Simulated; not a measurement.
Hf: energy above lowest point and pressure against volume per atom

Results calculated with a development build, not measured. Equation of state of a cubic crystal from periodic Kohn-Sham density functional theory without spin; pressure corrected for the finite basis.

Cell of the first row (space group Fm-3m, No. 225):
```
Hf
1.0
      0.0000     2.1971     2.1971
      2.1971     0.0000     2.1971
      2.1971     2.1971     0.0000
Hf
1
Direct
  0.00000 0.00000 0.00000
```

Settings of every row: formula Hf; structure type fcc; functional PBE; spin treatment none; k mesh 21x21x21; occupation method fermi-dirac; occupation width 0.061225619 eV; wave cutoff 700 eV; datasets hard PAW; density cutoff ratio 4.

Limits: a cubic model structure, not a phase known at ambient conditions; the SCF threshold is loose for a stress in some rows; no spin-orbit coupling, which can matter with elements this heavy.

| row | volume per atom (Å³) | energy above lowest point (meV/atom) | pressure (GPa) |
| --- | --- | --- | --- |
| 1 | 21.213 | 28.18 | 6.975 |
| 2 | 21.664 | ? | ? |
| 3 | 22.115 | 2.94 | 2.123 |
| 4 | 22.567 | 0 | -0.005 |
| 5 | 23.018 | 2.8 | -1.955 |
| 6 | 23.469 | 10.86 | -3.742 |
| 7 | 23.921 | 23.74 | -5.38 |

Question: what energy above lowest point and pressure should row 2 give?

Worked fit of energy above lowest point. Take u = (V_r/V)^(2/3) − 1 with V_r = 22.793 Å³ an atom, which is twice the finite (Eulerian) strain; such expansions in the strain, on which the Birch-Murnaghan equation of state is built, carry the rest volume and the bulk modulus. The shown rows have u = 0.04906, 0.02034, 0.00667, -0.00653, -0.0193, -0.03169. Least squares give energy above lowest point = 0.719 − 214.55 × u + 16008.3 × u² − 4603 × u³ meV/atom; a parabola predicts inner rows, each left out in turn, worse (root mean square 0.092 against 0.0056 meV/atom). All shown rows lie on it to the printed digit. Its lowest point lies at u = 0.0067, or V = 22.57 Å³ an atom, and the curvature there gives the bulk modulus at fixed shape and fractions, B = (4/9)(1 + u)² E″(u)/V = 102 GPa. The withheld row has u = 0.03445, so the fit gives 0.719 − 214.55 × (0.03445) + 16008.3 × (0.03445)² − 4603 × (0.03445)³ = 12.14 meV/atom.

The calculation gave 12.14 meV/atom. The fit meets it to the printed digit.

Worked fit of pressure. Take u = (V_r/V)^(2/3) − 1 with V_r = 22.793 Å³ an atom, which is twice the finite (Eulerian) strain; such expansions in the strain, on which the Birch-Murnaghan equation of state is built, carry the rest volume and the bulk modulus. The shown rows have u = 0.04906, 0.02034, 0.00667, -0.00653, -0.0193, -0.03169. Least squares give pressure = −1.0048 + 147.698 × u + 304.61 × u² GPa; a straight line predicts inner rows, each left out in turn, worse (root mean square 0.2 against 0.0023 GPa). The rows lie off it by 0.001, -0.002, 0.001, 0.001, 0.000, -0.001. The pressure vanishes at u = 0.0067, or V = 22.57 Å³ an atom, and there the bulk modulus at fixed shape and fractions is B = −V dP/dV = (2/3)(1 + u) dP/du = 102 GPa. The withheld row has u = 0.03445, so the fit gives −1.0048 + 147.698 × (0.03445) + 304.61 × (0.03445)² = 4.445 GPa.

The calculation gave 4.444 GPa. The fit lies 0.001 GPa (0.0081 % of the column's range) above it, one unit of the last digit.
